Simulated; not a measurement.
Computed with DFT PBE, scalar-relativistic, plane waves, PAW. All cells share a 420 eV cutoff and Γ-centred k meshes spaced at most about 0.3 Å⁻¹ (about 0.25 or finer for metals, 2π included). No spin polarisation in the final relaxations.

All energies are static (0 K, no zero-point motion). All come from trial cells, and lower structures may exist.

Question: These unrelaxed guesses for C are each relaxed within their symmetry. Order them by the energy at which they end, lowest first.
1.

```
C
1.0
     3.77912    0.00000    0.00000
     0.00000    3.77912    0.00000
     0.00000    0.00000    1.56585
C
4
Direct
  0.20704 0.50000 0.00000
  0.79296 0.50000 0.00000
  0.50000 0.20704 0.00000
  0.50000 0.79296 0.00000
```

2.

```
C
1.0
    -2.12580    2.12580    2.12580
     2.12580   -2.12580    2.12580
     2.12580    2.12580   -2.12580
C
8
Cartesian
  1.4926 1.4926 1.4926
  0.6332 2.7590 -0.6332
  -0.6332 0.6332 2.7590
  2.7590 -0.6332 0.6332
  0.6332 0.6332 0.6332
  -0.6332 1.4926 0.6332
  0.6332 -0.6332 1.4926
  1.4926 0.6332 -0.6332
```

Answer: 1 (ends in P4/mmm, 0 meV/atom), 2 (ends in Ia-3, 0.32 eV/atom).

No dispersion correction is applied, so the spacing and binding between layers, chains or molecules are poorly described (P4/mmm), and this can change margins and order among such cells. Cells relaxed within their symmetry can be saddle points. The part of the Crystallography Open Database at hand lists C in space groups No. 58, 69, 71, 141, 166 and others; no cell shown has one of them. Some candidate types were left out of the draw beforehand, so a known form may be missing.

Timing: of two of the runs behind this (PBE cell relaxation; inputs of 4 to 8 atoms), the shorter took 5.8 s of wall time and the longer 17 s, on one thread of Arm Neoverse V1 or Arm Neoverse V2. Launch command: `dft run input.yaml --threads 1 --pin off --max-ram 2048MiB --backend cpu --events-out ev --progress --plain --runs-dir out`. The hosts were shared, and the program was a development build.
